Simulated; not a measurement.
Elements on the sites of an ideal rock salt lattice, at a guessed lattice constant:

```
CELL_PARAMETERS angstrom
-4.96390 -4.96390 0.00000
0.00000 4.96390 4.96390
-4.96390 4.96390 -4.96390
ATOMIC_POSITIONS crystal
Ge 0.50000 0.00000 0.00000
Ge 0.16667 0.33333 0.33333
Ge 0.00000 0.50000 0.00000
Ge 0.83333 0.66667 0.66667
Ge 0.33333 0.66667 0.66667
Ge 0.66667 0.83333 0.33333
Se 0.16667 0.33333 0.83333
Se 0.50000 0.50000 0.50000
Se 0.16667 0.83333 0.83333
Se 0.66667 0.83333 0.83333
Se 0.00000 0.00000 0.50000
Se 0.33333 0.16667 0.16667
Ag 0.00000 0.00000 0.00000
Ag 0.83333 0.16667 0.66667
Ag 0.33333 0.16667 0.66667
Ag 0.66667 0.33333 0.33333
Ag 0.50000 0.50000 0.00000
Ag 0.16667 0.83333 0.33333
Te 0.66667 0.33333 0.83333
Te 0.00000 0.50000 0.50000
Te 0.33333 0.66667 0.16667
Te 0.83333 0.66667 0.16667
Te 0.50000 0.00000 0.50000
Te 0.83333 0.16667 0.16667
```

Cell and atoms were relaxed without symmetry on coarser meshes and computed once more. All numbers below come from DFT PBE, scalar-relativistic, plane waves, PAW.

Settings: cutoff 420 eV, Γ-centred mesh 5×5×4 on the computed 24-atom cell, Gaussian smearing of 0.10 eV; no spin polarisation.

The relaxation ran on 2×2×2 (shifted) k points with a smearing of 0.1 eV, from sites shaken by 0.02 Å.

Question: What does the relaxation give?

Answer: A volume of 24.25 Å³/atom and no gap on the mesh. It lies 0.08 eV/atom below the elements' standard states (static lattices, no corrections for gases). The atoms leave their sites by 0.19 Å (root mean square) and 0.38 Å at most, and the cell stretches by up to 1.3 % at fixed volume.

```
Ge Se Ag Te
1.0
    -5.76821   -5.85810    0.02247
     0.01880    5.81683    5.72274
    -5.76347    5.87584   -5.80055
Ge Se Ag Te
6 6 6 6
Direct
  0.46491 0.99968 0.00853
  0.14739 0.30956 0.33894
  0.01031 0.50516 0.98172
  0.80537 0.69030 0.67225
  0.35455 0.65874 0.67157
  0.67521 0.82934 0.34954
  0.17360 0.35322 0.83407
  0.51011 0.52042 0.51649
  0.17466 0.84402 0.84810
  0.66220 0.83816 0.81788
  0.01031 0.99828 0.49723
  0.35315 0.15543 0.17511
  0.01152 0.99582 0.98871
  0.84406 0.17083 0.67775
  0.31853 0.15575 0.66586
  0.66712 0.31938 0.31683
  0.49395 0.50043 0.00383
  0.16914 0.83898 0.33722
  0.65666 0.34350 0.83672
  0.98326 0.47926 0.48650
  0.34278 0.66284 0.17160
  0.82944 0.65981 0.16832
  0.50906 0.01187 0.50025
  0.85858 0.15141 0.15222
```

The final mesh leaves forces up to 0.13 eV/Å and stresses up to 0.3 GPa: the relaxation ran on a coarser mesh, so the cell's shape, its bonds and its energy belong partly to that mesh.

Spin-orbit coupling is left out, which matters for the bands of heavy elements.

Cost: 2 runs of about 59 core-minutes in all (earlier runs that led there not counted), on Arm Neoverse V2 (shared hosts).